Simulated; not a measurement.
All numbers below come from an electronic-structure code, DFT PBE, scalar-relativistic, plane waves, PAW. All cells share a 420 eV cutoff and Γ-centred k meshes spaced at most about 0.3 Å⁻¹ (2π included). No spin polarisation.

Temperature and zero-point effects are left out.

Two forms of HfSn3O8 were relaxed alike.

A. Space group I4/mmm (No. 139), tetragonal, a = 5.135 Å, c = 10.270 Å. Hf is surrounded by 8 O at 2.22 Å; Sn on a site of symmetry -4m2 has 8 O at 2.23 Å; around Sn on a site of symmetry 4/mmm lie 8 O at 2.23 Å; O has 1 Hf at 2.22 Å, 3 Sn at 2.23 Å and 6 O at 2.56–2.58 Å.

B. Space group P4/mmm (No. 123), tetragonal, a = 3.630 Å, c = 10.265 Å. Around Hf lie 8 O at 2.22 Å; around Sn on a site of symmetry 4/mmm lie 8 O at 2.23 Å; around Sn on a site of symmetry 4mm lie 8 O at 2.22–2.23 Å; O on its first site has 4 Sn at 2.22–2.23 Å and 6 O at 2.57–2.58 Å; around O on its second site lie 2 Hf at 2.22 Å, 2 Sn at 2.23 Å and 6 O at 2.55–2.57 Å.

**Question.** Which arrangement of the elements on these sites is preferred, and by what margin?

**Answer.** B is lower, by 8 meV/atom. The two share one framework of sites and differ in which element sits where. A has Hf and Sn ordered on fluorite sites, space group I4/mmm (No. 139), 11.3 Å³/atom and a gap of 0.75 eV on its mesh; B has Hf and Sn ordered on fluorite sites, space group P4/mmm (No. 123), 11.3 Å³/atom and a gap of 0.30 eV. Counting O atoms around Hf and Sn (those within 1.25 times the shortest such distance or 1.15 times the sum of covalent radii, 1.27 where that leaves under three), A and B both have Hf 8, Sn 8. Both come from invented guesses. The lowest form computed isn't among them: it has Hf and Sn ordered on anatase sites, space group Cm (No. 8), 14.3 Å³/atom and lies 177 meV/atom below the best shown.

Spin–orbit coupling, which can matter for Hf, is left out. Kohn–Sham gaps at this level usually fall short of measured ones. Cells relaxed within their symmetry can be saddle points.
